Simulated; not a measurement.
## Two states of NbCrF$_{6}$

```
Nb Cr F
1.0
     0.01735    5.58142   -0.01002
     5.57384    0.01735    0.02270
     2.77827    2.80703   -4.27402
Nb Cr F
1 1 6
Cartesian
  2.7841 2.8713 -4.2678
  2.7520 2.7814 -0.0476
  1.3130 1.4079 -0.0103
  7.0033 4.1972 -4.2160
  7.0077 7.0720 -4.2624
  4.1454 7.0101 -4.2736
  2.7093 2.7707 -2.4568
  5.6020 5.6227 -1.8353
```

Level: r2SCAN; 500 eV; 4×4×4 (shifted by 0, 0.5, 0 steps) mesh; fermi-dirac occupations (width 0.1 eV); the program, fixed geometry.

State A: Nb1 up, Cr2 down (collinear spin). State B: Nb1 up, Cr2 up (collinear spin).

Task: Which state is lower, and how do they differ?

Result: State A is lower by 8.9 meV an atom at zero smearing; in free energy at this smearing B lies +8.0 meV an atom from A. So small a gap isn't resolved on this mesh where a state is a metal.

```csv
state,free energy (meV/atom),largest moment in a small sphere (μB),net moment (μB/cell),gap on mesh (eV),pressure (GPa),largest force (eV/Å)
A,0.0,3.16,3.19,0.12,10.2,3.40
B,8.0,3.20,5.00,0.09 (under the smearing),10.6,3.42
```

Origin: a strained cell with displaced atoms, so it need not be a known compound. Caveats: semilocal functionals often miss the gap of such magnets; the k mesh is coarse if the cell is a metal; atoms or cell far from equilibrium; the gap is not wide against the smearing.

Cost: of two timed runs behind this (inputs of 8 atoms), the shorter took 2.4 min of wall time and the longer 2.7 min, on one thread (processor not recorded). The program was a development build.
